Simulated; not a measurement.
Level of theory: DFT PBE, scalar-relativistic, plane waves, PAW. Settings: cutoff 420 eV, Γ-centred meshes spaced at most about 0.3 Å⁻¹, and about 0.25 Å⁻¹ or finer for metals (2π included), Gaussian smearing. No spin polarisation.

Temperature and zero-point effects are left out.

Compare these two cells of ZnInC₆N₆, each relaxed at this level.

1.

```xyz
14
Lattice="0.0000 5.5306 5.5306 5.5306 0.0000 5.5306 5.5306 5.5306 0.0000" Properties=species:S:1:pos:R:3 pbc="T T T"
Zn    0.0000    0.0000    0.0000
In    5.5306    5.5306    5.5306
C     2.1465    5.5306    5.5306
C     5.5306    2.1465    5.5306
C     5.5306    5.5306    2.1465
C     8.9146    5.5306    5.5306
C     5.5306    8.9146    5.5306
C     5.5306    5.5306    8.9146
N     3.3112    5.5306    5.5306
N     5.5306    3.3112    5.5306
N     5.5306    5.5306    3.3112
N     7.7500    5.5306    5.5306
N     5.5306    7.7500    5.5306
N     5.5306    5.5306    7.7500
```

2.

```xyz
14
Lattice="0.0000 5.5716 5.5716 5.5716 0.0000 5.5716 5.5716 5.5716 0.0000" Properties=species:S:1:pos:R:3 pbc="T T T"
Zn    5.5716    5.5716    5.5716
In    0.0000    0.0000    0.0000
C     2.3032    5.5716    5.5716
C     5.5716    2.3032    5.5716
C     5.5716    5.5716    2.3032
C     8.8400    5.5716    5.5716
C     5.5716    8.8400    5.5716
C     5.5716    5.5716    8.8400
N     3.4665    5.5716    5.5716
N     5.5716    3.4665    5.5716
N     5.5716    5.5716    3.4665
N     7.6767    5.5716    5.5716
N     5.5716    7.6767    5.5716
N     5.5716    5.5716    7.6767
```

Question: Which placement of the atoms is lower in energy, and by how much?

Answer: Cell 1 is lower, by 23 meV/atom. The two share one framework of sites and differ in which element sits where. Cell 1 has space group Fm-3m (No. 225), 24.2 Å³/atom and no gap on its mesh; cell 2 has space group Fm-3m (No. 225), 24.7 Å³/atom and no gap. The shortest distance is 1.16 Å (C–N) in cell 1 and 1.16 Å (C–N) in cell 2. Even the lower one lies +0.61 eV/atom against the reference forms of the elements (uncorrected), so neither is stable at this level. In cell 1, around Zn lie 6 C at 2.15 Å; In is surrounded by 6 N at 2.22 Å; around C lie 1 N at 1.16 Å and 1 Zn at 2.15 Å; N is surrounded by 1 C at 1.16 Å and 1 In at 2.22 Å. In cell 2, Zn has 6 N at 2.11 Å; In is surrounded by 6 C at 2.30 Å; C is surrounded by 1 N at 1.16 Å and 1 In at 2.30 Å; N is surrounded by 1 C at 1.16 Å and 1 Zn at 2.11 Å. Both come from invented guesses. Shaken at random and relaxed again, cell 1 came back.

For metals, differences of a few meV/atom aren't resolved. In Fm-3m at 24.2 Å³/atom, Fm-3m at 24.7 Å³/atom an odd number of electrons in the primitive cell allows no gap without spin; a larger cell or a magnetic state could open one. Cells without such a test can be saddle points.
